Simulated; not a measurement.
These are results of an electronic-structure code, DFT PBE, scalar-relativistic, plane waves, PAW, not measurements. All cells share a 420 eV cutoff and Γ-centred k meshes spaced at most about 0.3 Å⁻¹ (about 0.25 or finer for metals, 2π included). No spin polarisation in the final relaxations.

These are static total energies at zero pressure. All come from trial cells, and lower structures may exist.

**Question.** Order these relaxed structures of MgCd₂Te₃ by energy, lowest first, with the energy over the lowest of them.
A.

```cif
data_structure
_symmetry_space_group_name_H-M 'P3m1'
_symmetry_Int_Tables_number 156
_cell_length_a 4.6589
_cell_length_b 4.6589
_cell_length_c 11.3788
_cell_angle_alpha 90.000
_cell_angle_beta 90.000
_cell_angle_gamma 120.000
_cell_volume 213.89
loop_
_atom_site_label
_atom_site_type_symbol
_atom_site_symmetry_multiplicity
_atom_site_Wyckoff_symbol
_atom_site_fract_x
_atom_site_fract_y
_atom_site_fract_z
_atom_site_occupancy
Mg1 Mg 1 b 0.33333 0.66667 0.66839 1
Cd1 Cd 1 a 0.00000 0.00000 0.99772 1
Cd2 Cd 1 c 0.66667 0.33333 0.33464 1
Te1 Te 1 a 0.00000 0.00000 0.74563 1
Te2 Te 1 b 0.33333 0.66667 0.42041 1
Te3 Te 1 c 0.66667 0.33333 0.08321 1
```

B.

```cif
data_structure
_symmetry_space_group_name_H-M 'P-3m1'
_symmetry_Int_Tables_number 164
_cell_length_a 4.3127
_cell_length_b 4.3127
_cell_length_c 21.0939
_cell_angle_alpha 90.000
_cell_angle_beta 90.000
_cell_angle_gamma 120.000
_cell_volume 339.78
loop_
_atom_site_label
_atom_site_type_symbol
_atom_site_symmetry_multiplicity
_atom_site_Wyckoff_symbol
_atom_site_fract_x
_atom_site_fract_y
_atom_site_fract_z
_atom_site_occupancy
Mg1 Mg 2 c 0.00000 0.00000 0.16473 1
Cd1 Cd 1 b 0.00000 0.00000 0.50000 1
Cd2 Cd 1 a 0.00000 0.00000 0.00000 1
Cd3 Cd 2 c 0.00000 0.00000 0.32987 1
Te1 Te 2 d 0.33333 0.66667 0.08500 1
Te2 Te 2 d 0.33333 0.66667 0.41490 1
Te3 Te 2 d 0.33333 0.66667 0.75526 1
```

**Answer.** A (0 meV/atom), B (157 meV/atom). Forms: A Mg and Cd ordered on zinc blende sites, P3m1; B Mg and Cd ordered on nickel arsenide sites, P-3m1. Counting Te atoms around Cd and Mg (those within 1.25 times the shortest such distance or 1.15 times the sum of covalent radii, 1.27 where that leaves under three): A has Mg 4, Cd 4; B has Mg 6, Cd 6.

Spin–orbit coupling, which can matter for Te, is left out. With atoms moved at random, P3m1 came back. Other cells relaxed within their symmetry can be saddle points. Some candidate types were left out of the draw beforehand, so a known form may be missing.

Cost: of two of the runs behind this (PBE cell relaxation; inputs of 6 to 12 atoms), the shorter took 3 min of wall time and the longer 13 min, on one thread of Intel Xeon at 2.5 GHz (Skylake/Cascade Lake). Launch command: `dft run input.yaml --threads 1 --pin off --max-ram 2560MiB --backend cpu --events-out ev --progress --plain --runs-dir out`. The hosts were shared with other jobs. The program was a development build.
